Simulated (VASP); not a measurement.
Input of a VASP 6.6.1 run:

Contents of INCAR:

```
  PREC = Accurate
  ENCUT = 520
  EDIFF = 1E-6
  ISMEAR = -1
  SIGMA = 0.08
  LREAL = F
  LASPH = T
  NELM = 80
  ALGO = Normal
  ISIF = 2
  LWAVE = F
  LCHARG = F
  GGA = PE
  NBANDS = 12
```

File KPOINTS:

```
regular mesh
0
Gamma
  11 11 11
```

Contents of POSCAR:

```
Y
1.0
    3.2383518682      0.0000000000      0.0000000000
    0.0000000000      3.2383518682      0.0000000000
    0.0000000000      0.0000000000      3.2383518682
Y
1
Direct
    0.0000000000      0.0000000000      0.0000000000
```

Potentials or basis: VASP PAW PBE potentials, release 64 (Y_sv).

The run is started by

```sh
$ cat potpaw_PBE.64/Y_sv/POTCAR > POTCAR
$ mpirun -np 1 vasp_std > vasp.out
```

Problem. Estimate the band gap on the k mesh.

Solution. None (metal or under the smearing width).

Problem. Estimate the pressure.

Solution. 0.7 GPa.

Cost: the PBE single point behind this took 7.6 s (wall time) on one MPI rank of Intel Xeon Platinum 8559C (Emerald Rapids). The host was shared with other jobs, which can slow a run.
